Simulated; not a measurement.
The cell is SrFI (Janus 2H monolayer); cell and atoms were relaxed with r2SCAN. In-plane lattice: a = 4.091 Å, b = 4.091 Å, γ = 120.0°; thickness between the outer nuclei 3.22 Å. Around Sr lie 3 F at 2.57 Å and 3 I at 3.24 Å; around F lie 3 Sr at 2.57 Å and 1 I at 3.22 Å; around I lie 1 F at 3.22 Å and 3 Sr at 3.24 Å.

```
CELL_PARAMETERS angstrom
4.09090 0.00000 0.00000
-2.04545 3.54282 0.00000
0.00000 0.00000 31.00904
ATOMIC_POSITIONS crystal
Sr 0.33333 0.66667 0.30334
F 0.66667 0.33333 0.33562
I 0.66667 0.33333 0.23176
```
The sheet repeats along a and b alone.

The questions ask for values computed with an electronic-structure code on this geometry. All values are calculated for a non-magnetic cell, which may be hypothetical.

Given (12×12×1 mesh): With PBE the gap is 2.32 eV and direct, at Γ.

(1) What does PBE+SOC give for the gap (12×12×1 mesh)?

(2) What does r2SCAN give for the gap (12×12×1 mesh)?

(3) How does the gap change from PBE to HSE06 (6×6×1)?

(4) How does the gap change from PBE to LC-ωPBE (6×6×1)?

(5) Order these levels by the gap that they give, smallest first.
A. LDA
B. PBE
C. HSE06
D. r2SCAN
E. PBE0
F. LC-ωPBE
G. Hartree-Fock

(6) Roughly how does the cost of the LDA run (12×12×1) compare with r2SCAN's (12×12×1)?

(7) What do these levels agree on?

## Answers

(1) PBE+SOC gives a direct gap of 2.00 eV at Γ. The gap differs by -0.32 eV from PBE's.

(2) r2SCAN gives a direct gap of 2.74 eV at Γ. The gap differs by +0.42 eV from PBE's.

(3) With HSE06 the gap is 3.11 eV and direct, at Γ. The gap differs by +0.79 eV from PBE's.

(4) LC-ωPBE gives a direct gap of 7.05 eV at Γ. The gap differs by +4.73 eV from PBE's.

(5) A (2.18 eV), B (2.32 eV), D (2.74 eV), C (3.11 eV), E (3.79 eV), G (6.51 eV), F (7.05 eV).

(6) About 0.4 times as much (28 core-seconds against 80 core-seconds, on 4 threads of Arm Neoverse V2, with other jobs on the host).

(7) r2SCAN covers 53 % of the step from PBE to HSE06, while HSE06 needs about 8 times r2SCAN's rough cost (on a coarser mesh). Spin-orbit coupling moves the least or the direct gap by up to 0.32 eV, so it has to be included where a tenth of an eV counts. Among these functionals the gap stays direct.

Only the levels marked +SOC include spin-orbit coupling.

For some runs the program warns that the potential is rough where the density is thin, which bears on empty states near the vacuum.
